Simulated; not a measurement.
**Ni, dhcp: geometry optimisation**

Computed with DFT, BLYP, plane waves (420 eV) with PAW, scalar-relativistic. The PAW files were generated under PBE, with cores re-solved for the functional.

k-point mesh 14×14×4, Fermi-Dirac smearing 0.05 eV, starting moments 0.80 ×4 μB. Cell and atoms relax.

Starting structure:

```cif
data_structure
_symmetry_space_group_name_H-M 'P 1'
_symmetry_Int_Tables_number 1
_cell_length_a 2.4918
_cell_length_b 2.4918
_cell_length_c 8.1381
_cell_angle_alpha 90.000
_cell_angle_beta 90.000
_cell_angle_gamma 120.000
_cell_volume 43.76
loop_
_atom_site_label
_atom_site_type_symbol
_atom_site_fract_x
_atom_site_fract_y
_atom_site_fract_z
_atom_site_occupancy
Ni1 Ni 0.00000 0.00000 0.00000 1
Ni2 Ni 0.00000 0.00000 0.50000 1
Ni3 Ni 0.33333 0.66667 0.25000 1
Ni4 Ni 0.66667 0.33333 0.75000 1
```

Task: The pressure at the start is 8.7 GPa. By how much does the volume change?

Result: From 10.94 to 11.46 Å³ per atom, 4.8 %. The final cell has a = 2.528 Å, c = 8.284 Å (c/a = 3.277).

Task: How much energy does the relaxation gain?

Result: 13.7 meV per atom.

Task: Which magnetic state does it end in?

Result: ferromagnetic, net 0.63 μB per atom; moments 0.67 ×2, 0.66 ×2 μB.

Time and hardware: the BLYP relaxation behind this (4 atoms in its input) needed 40 s (wall time) on 2 threads of Intel Xeon 6975P-C (Granite Rapids). The host was shared with other jobs. The program was a development build.
